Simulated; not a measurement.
Computed with DFT PBE, scalar-relativistic, plane waves, PAW. Several structures of AlH₅ were relaxed, and the powder pattern of one of them was computed from 10° to 70° in 2θ (λ = 1.5406 Å; lines under 1 % are left out).

Cu Kα1 powder pattern (kinematic, no thermal factors).
| 2θ (°) | relative intensity |
| --- | --- |
| 27.33 | 100 |
| 34.27 | 18 |
| 44.38 | 54 |
| 48.31 | 24 |
| 56.40 | 13 |
| 60.56 | 30 |
| 67.68 | 15 |

Question: Which structure gives it?
1. Space group Immm (No. 71), orthorhombic, a = 3.678 Å, b = 4.820 Å, c = 6.683 Å. Al has 2 H at 1.84 Å; H on a site of symmetry m is surrounded by 1 H at 0.80 Å, 1 H at 2.21 Å and 1 H at 2.33 Å; around H on a site of symmetry mmm lie 2 Al at 1.84 Å and 4 H at 2.21 Å.
2. Space group P-62m (No. 189), hexagonal, a = 3.765 Å, c = 2.615 Å. Al has 6 H at 1.83 Å and 6 H at 2.17 Å; around H on a site of symmetry -6 lie 6 H at 1.80 Å, 3 Al at 2.17 Å and 3 H at 2.17 Å; H on a site of symmetry m2m is surrounded by 4 H at 1.80 Å, 2 Al at 1.83 Å and 6 H at 2.15–2.21 Å.
3. Space group P-1 (No. 2), triclinic, a = 3.513 Å, b = 3.524 Å, c = 7.017 Å, α = 90.0°, β = 90.0°, γ = 90.2°. Al has 6 H at 1.74–1.77 Å; H on a site of symmetry 1 has 2 Al at 1.74–1.77 Å; around H on a second site of symmetry 1 lie 2 Al at 1.75–1.77 Å; 4 more sites not described.

Answer: 2. Its strongest line, at 2θ = 27.33°, has d = λ/(2 sin θ) = 3.260 Å and is the (1 0 0) reflection of the conventional P-62m cell with a = 3.765 Å, c = 2.615 Å. The others have their strongest lines at 22.7° (1); 25.4° (3).

The cells needn't be stable.
